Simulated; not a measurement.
## Is this Li₃Ti₂ stable against decomposition?

Theory: DFT PBE, scalar-relativistic, plane waves, PAW. All cells share a 420 eV cutoff and Γ-centred k meshes spaced at most about 0.3 Å⁻¹ (about 0.25 or finer for metals, 2π included). No spin polarisation.

The zero of energy is the elements' standard structures at the same level; no fitted shifts are applied.

Temperature and zero-point effects are left out.

The only competitors are the elements: no database compound of this system was among the rivals.

The candidate was reached from: random cell.

```cif
data_structure
_symmetry_space_group_name_H-M 'P6/mmm'
_symmetry_Int_Tables_number 191
_cell_length_a 5.6484
_cell_length_b 5.6484
_cell_length_c 4.5289
_cell_angle_alpha 90.000
_cell_angle_beta 90.000
_cell_angle_gamma 120.000
_cell_volume 125.13
loop_
_atom_site_label
_atom_site_type_symbol
_atom_site_symmetry_multiplicity
_atom_site_Wyckoff_symbol
_atom_site_fract_x
_atom_site_fract_y
_atom_site_fract_z
_atom_site_occupancy
Li1 Li 3 f 0.50000 0.00000 0.00000 1
Ti1 Ti 2 e 0.00000 0.00000 0.28171 1
```

Question: Where does it stand against these competitors?

Answer: Not stable. Its formation energy is 0.935 eV/atom. The lowest competing mixture at this composition is this:

```
phase  space group   source  share of atoms  ΔE_f (eV/atom)
   Li            -  element          0.6000         -0.0036
   Ti            -  element          0.4000         -0.0055
```

The lowest database cells of Li (-0.0036) and Ti (-0.0055) lie slightly below the reference, hence the non-zero entries.

The mixture lies at -0.004 eV/atom, and the candidate lies 0.94 eV/atom above it. The candidate matches no cell in the subsets of the Crystallography Open Database and the Materials Project at hand. The margin is far too high for a likely synthesis.
